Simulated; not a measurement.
The elements of this relaxed trial crystal are hidden behind letters.

```
lattice vectors (Å)
   3.0546    0.0000    0.0000
  -1.5273    2.6454    0.0000
   0.0000    0.0000   17.6402
fractional positions
X 0.6667 0.3333 0.6580
X 0.3333 0.6667 0.3420
X 0.0000 0.0000 0.5000
Z 0.6667 0.3333 0.9294
Z 0.3333 0.6667 0.0706
Z 0.3333 0.6667 0.8015
Z 0.6667 0.3333 0.1985
Q 0.0000 0.0000 0.0000
```

These are results of DFT PBE, scalar-relativistic, plane waves, PAW, not measurements. Settings of the last relaxation (8-atom cell): 420 eV, 12×12×2 k points, Gaussian smearing of 0.10 eV, no spin polarisation.

* Space group: P-3m1 (No. 164)
* Conventional cell: a = 3.055 Å, c = 17.640 Å
* Volume per atom: 17.82 Å³
* Density: 3.99 g/cm³
* Energy over the elements: −0.57 eV/atom
* Gap on the 12×12×2 mesh of the 8-atom cell: 0 eV (a metal)

Energies are uncorrected and count from the elements' standard states at the same level.

Question: X is a d-block element of period 4, Z is a d-block element of period 4 and Q is a p-block element of period 2. Which elements are they?

Answer: X = Sc, Z = Ti, Q = O, so the formula is Sc3Ti4O. Density times volume gives a mean mass of 3.99 × 17.82/1.6605 = 42.8 u per atom, and this set has 42.8 u. Sc on a site of symmetry 3m is surrounded by 6 Sc at 3.05 Å, 3 Ti at 3.09 Å and 3 Sc at 3.30 Å; around Ti on its first site lie 3 O at 2.16 Å, 3 Ti at 2.86 Å and 9 Ti at 3.05 Å; O has 6 Ti at 2.16 Å; 2 more sites not described. Other sets within the hints have nearly the same mass, so mass alone doesn't settle it; this one was computed.

Symmetry constrained the relaxation, so the result can be a saddle point. Another cell of the same search, in I4/mmm, lies 83 meV/atom lower, so this cell isn't the stable form at this level.

Run times: 3 of the runs behind this (PBE cell relaxation; inputs of 8 atoms) took 61 s to 10 min of wall time each, on 1 to 4 threads of Intel Xeon Platinum 8488C (Sapphire Rapids). Launch command of the longest: `dft run input.yaml --threads 4 --pin off --max-ram 10240MiB --backend cpu --events-out ev --progress --plain --runs-dir out`. The hosts were shared, and the program was a development build.
